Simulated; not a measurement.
An input:

```yaml
crystal:
  lattice:
    - [4.1846189404, 0.0, 0.0]
    - [-2.0923094702, 3.6239863076, 0.0]
    - [0.0, 0.0, 2.537279419]
  atoms:
    - { symbol: Ni, position: [0.0, 0.0, 0.0], spin: 0.675 }
    - { symbol: Ni, position: [0.3333333333, 0.6666666667, 0.5], spin: 0.715 }
    - { symbol: Ni, position: [0.6666666667, 0.3333333333, 0.5], spin: 0.715 }
hamiltonian:
  xc: rpbe
  pseudopotentials:
    kind: paw
    paw:
      Ni: "pseudopotentials/Ni.paw"
basis:
  ecutwfc: 420
  fft_grid_basis: typed
kpoints:
  mp_grid: { grid: [10, 10, 14], shift: [0, 0, 0] }
magnetization:
  spin_polarized: true
scf:
  occupations: { method: fermi_dirac, width: 0.05 }
  lower_state_search: "off"
output:
  stress: true
  write_density: true
  write_potential: true
  elf: true
  volumetric_format: npy
```

and its output:

```
Engine: dft, x86_64-unknown-linux-gnu
Pseudopotentials: kind: paw
Pseudopotential: Ni, paw, valence charge 18, recommended cutoff 420 eV (normal) 
Functional definition: RPBE
  parameter kappa = 0.804
  parameter beta = 0.06672455060314922
  exchange = rpbe_x(kappa = kappa, mu = beta*pi^2/3)
  correlation = pbe_c(beta = beta)
Crystal: 3 atoms, lattice volume = 38.478 Å³
Basis set: ecut = 420 eV, 747 PW (Γ)
Bands: 34, of which v1, the nominal top of the filled ones, is band 27 counted from 1 (26 counted from 0)
Symmetry: 24 space group operations
Space group: P6/mmm (ITA 191), of the structure as read, at distance tolerance 3.4e-5 Å
Magnetic group: BNS 191.233 (UNI 1463), of the structure as read, at distance tolerance 3.4e-5 Å
k-points: 112 of 1400
Non-local potential: Ni, projectors of the file, l = 0: 3, l = 1: 2, l = 2: 3, l = 3: 1
PAW form: soft (Blöchl's): semilocal exchange-correlation on the pseudo side does not see the compensation charge
PAW frozen core: Ni, regenerated for the run's functional, and the local potential with it (the file was generated under x = pbe(κ = 0.804, μ = 0.2195149727645171), c = pbe(β = 0.06672455060314922))
PAW one-centre angular grid: Ni, 590 points (default); XC on 64 Gauss nodes
Initial density: superposition of atomic densities (chi_scale 0.1, normalization cell)
Starting moments: Σ|m| = 2.105 μB on 3 of 3 sites
Initial wavefunctions: pseudopotential atomic-orbital guess
Functional: x = rpbe, c = pbe(β = 0.06672455060314922)
SCF iter   1: F=—  HF=-17533.806836 eV  |F-HF|=—  |Δ(HF+E_count)|=         —  Δρ=4.85e-2 (↑4.85e-2 ↓4.22e-2)  dr2=1.69e0  dr2_m=2.86e-2  M=1.821 μB ∫|m|=1.914 μB  β_m=0.30  ethr=3.10e-3  ⟨swp⟩=5.5  Hψ=25065  notcnv=0
SCF iter   2: F=—  HF=-17533.672287 eV  |F-HF|=—  |Δ(HF+E_count)|=   1.35e-1  Δρ=2.98e-2 (↑1.87e-2 ↓2.98e-2)  dr2=4.43e-1  dr2_m=7.70e-2  M=1.916 μB ∫|m|=2.044 μB  β_m=0.30  ethr=3.10e-3  ⟨swp⟩=3.0  Hψ=13824  notcnv=0  defer=258
SCF iter   3: F=—  HF=-17534.432454 eV  |F-HF|=—  |Δ(HF+E_count)|=   7.60e-1  Δρ=2.16e-1 (↑5.11e-2 ↓2.16e-1)  dr2=2.52e1  dr2_m=2.44e0  M=2.013 μB ∫|m|=2.187 μB  β_m=0.30  ethr=8.20e-4  ⟨swp⟩=3.2  Hψ=12769  notcnv=0  defer=258
SCF iter   4: F=—  HF=-17533.656061 eV  |F-HF|=—  |Δ(HF+E_count)|=   7.76e-1  Δρ=2.13e-2 (↑2.13e-2 ↓1.37e-2)  dr2=3.54e-1  dr2_m=2.80e-2  M=1.956 μB ∫|m|=2.151 μB  β_m=1.00  ethr=8.20e-4  ⟨swp⟩=2.8  Hψ=13018  notcnv=0  defer=237
SCF iter   5: F=—  HF=-17533.674551 eV  |F-HF|=—  |Δ(HF+E_count)|=   1.85e-2  Δρ=6.71e-2 (↑1.86e-3 ↓6.71e-2)  dr2=1.61e0  dr2_m=3.95e-1  M=1.939 μB ∫|m|=2.199 μB  β_m=0.30  ethr=6.56e-4  ⟨swp⟩=2.1  Hψ=8844  notcnv=0  defer=237
SCF iter   6: F=—  HF=-17533.646591 eV  |F-HF|=—  |Δ(HF+E_count)|=   2.80e-2  Δρ=2.07e-2 (↑4.67e-3 ↓2.07e-2)  dr2=1.09e-1  dr2_m=5.32e-2  M=1.976 μB ∫|m|=2.250 μB  β_m=0.30  ethr=6.56e-4  ⟨swp⟩=2.0  Hψ=9498  notcnv=0  defer=243
...
SCF iter  20: F=—  HF=-17533.658250 eV  |F-HF|=—  |Δ(HF+E_count)|=   4.78e-6  Δρ=2.32e-4 (↑3.11e-5 ↓2.32e-4)  dr2=2.46e-5  dr2_m=4.04e-6  M=2.078 μB ∫|m|=2.422 μB  β_m=0.79  ethr=5.09e-8  ⟨swp⟩=1.3  Hψ=7786  notcnv=0  defer=237
SCF iter  21: F=—  HF=-17533.658249 eV  |F-HF|=—  |Δ(HF+E_count)|=   5.72e-7  Δρ=3.53e-5 (↑8.52e-6 ↓3.53e-5)  dr2=4.47e-7  dr2_m=7.55e-8  M=2.078 μB ∫|m|=2.422 μB  β_m=0.75  ethr=4.56e-8  ⟨swp⟩=1.0  Hψ=7380  notcnv=0  defer=237
SCF iter  22: F=—  HF=-17533.658249 eV  |F-HF|=—  |Δ(HF+E_count)|=   6.93e-9  Δρ=2.50e-5 (↑4.61e-6 ↓2.50e-5)  dr2=2.79e-7  dr2_m=3.97e-8  M=2.078 μB ∫|m|=2.422 μB  β_m=0.87  ethr=8.28e-10  ⟨swp⟩=2.0  Hψ=9171  notcnv=0  defer=237
SCF iter  23: F=—  HF=-17533.658249 eV  |F-HF|=—  |Δ(HF+E_count)|=   3.61e-8  Δρ=4.03e-5 (↑1.03e-5 ↓4.03e-5)  dr2=8.09e-7  dr2_m=9.51e-8  M=2.078 μB ∫|m|=2.422 μB  β_m=0.55  ethr=5.17e-10  ⟨swp⟩=2.3  Hψ=9825  notcnv=0  defer=237  recentre
SCF iter  24: F=-17533.658249 eV  HF=-17533.658249 eV  |F-HF|=2.85e-8  |Δ(HF+E_count)|=   3.81e-8  Δρ=8.56e-6 (↑1.21e-6 ↓8.56e-6)  dr2=3.08e-8  dr2_m=5.12e-9  M=2.078 μB ∫|m|=2.422 μB  ethr=1.85e-10  ⟨swp⟩=10.0  Hψ=49530  notcnv=0
SCF 1 converged in 24 iterations: F = -17533.658249 eV  dr2 = 3.08e-8
SCF converged after 24 iterations
Magnetization: 2.0784 μB (28.0392 up, 25.9608 down)
Absolute magnetization: 2.4244 μB (∫|ρ↑−ρ↓|, with the PAW one-centre terms)
Spin contamination: 0.0347 ħ² per cell (⟨S²⟩ above its minimum at these occupations)
Per-site moments (μB) at R_I (Å): [(0.7252539789512126, 1.0466277603375), (0.7564028543562472, 0.996596234582289), (0.7564028543562474, 0.996596234582289)]
Free energy (F): -17533.658249 eV
Harris-Foulkes:  -17533.658249 eV  (|F-HF|=2.85e-8)
Internal energy: -17533.596436 eV  (E = F + TS)
E sigma→0 (E₀):  -17533.627342 eV
Entropy (-TS):   -0.061813 eV (-20.604 meV/atom)
Fermi energy:    14.882300 eV
--- Per-component energies (eV) ---
  E_band       = -1015.703113
  E_kinetic    = 838.274697
  E_local      = -11146.704584  (includes V_loc(G=0)·N_el)
  E_nonlocal   = 1914.125071
  E_hartree    = 4643.307406
  E_xc         = -249.778749
  E_vxc        = -321.270578  (∫ρ·V_xc dr)
  E_paw        = -4911.459979  (= ΣΔE_a)
  E_vpaw       = -1586.741651  (= ΣTr[D̂ρ^β])
  E_aug_tail   = 0.001862  (compensation charges beyond the density's cutoff)
  E_ewald      = -8621.229124
  E_core_change = -0.133036  (= ΣΔE_core)
  E_smearing   = -0.061813  (= −TS)
  E_closure    = -0.000000  (closes the sum)
  Σ components = -17533.658249   (vs F -17533.658249, Δ=0.00e0)
--- Stress (GPa, compression-positive) ---
      -14.882109      -0.000000       0.000000
       -0.000000     -14.882109       0.000000
        0.000000       0.000000     -13.878539
  P = ⅓ Tr σ = -14.5476 GPa (-145.476 kbar)
--- Band table (eV; the first three rows and the last of 224) ---
  k-point 0 ↑: bands = ["-88.7441", "-88.7193", "-88.6439", "-49.1651", "-49.1651", "-49.0652", "-49.0652", "-49.0068", "-48.8929", "-48.8929", "-48.8529", "-48.8342", "6.8678", "11.2992", "12.1828", "12.1828", "12.1847", "12.1847", "12.3012", "12.6210", "13.0267", "13.0267", "13.4570", "13.4570", "13.4801", "13.4801", "14.3094", "14.3094", "20.2097", "20.2097", "20.2295", "20.2295", "21.8336", "21.9910"]
  k-point 1 ↑: bands = ["-88.7437", "-88.7189", "-88.6435", "-49.1646", "-49.1646", "-49.0646", "-49.0646", "-49.0112", "-48.8927", "-48.8927", "-48.8576", "-48.8386", "6.9938", "11.3626", "12.1495", "12.1495", "12.1528", "12.1528", "12.3997", "12.6842", "12.9723", "12.9723", "13.4528", "13.4528", "13.5412", "13.5412", "14.2793", "14.2793", "20.3519", "20.3519", "20.3538", "20.3538", "21.8886", "22.0345"]
  k-point 2 ↑: bands = ["-88.7425", "-88.7178", "-88.6424", "-49.1634", "-49.1634", "-49.0630", "-49.0630", "-49.0236", "-48.8922", "-48.8922", "-48.8705", "-48.8508", "7.3664", "11.5359", "12.0536", "12.0536", "12.0585", "12.0585", "12.6817", "12.8713", "12.8835", "12.8835", "13.4339", "13.4339", "13.6619", "13.6619", "14.2057", "14.2057", "20.7084", "20.7084", "20.7725", "20.7725", "22.0558", "22.1670"]
  k-point 111 ↓: bands = ["-87.7880", "-87.7848", "-87.7409", "-48.2298", "-48.1623", "-48.1610", "-48.1435", "-48.0960", "-48.0906", "-48.0884", "-48.0307", "-48.0285", "11.4641", "12.0120", "12.3819", "12.4823", "12.5324", "12.6234", "13.3076", "13.6365", "13.7896", "13.8802", "14.2668", "14.9958", "15.0789", "15.1744", "15.3728", "16.3542", "17.7322", "18.7880", "20.0110", "20.2675", "21.1837", "28.1870"]
```

The RPBE equation of state behind this (3 atoms in its input) needed 11 s on 2 threads of Intel Xeon 6975P-C (Granite Rapids). The host was shared, so the time is rough. The program was a development build.
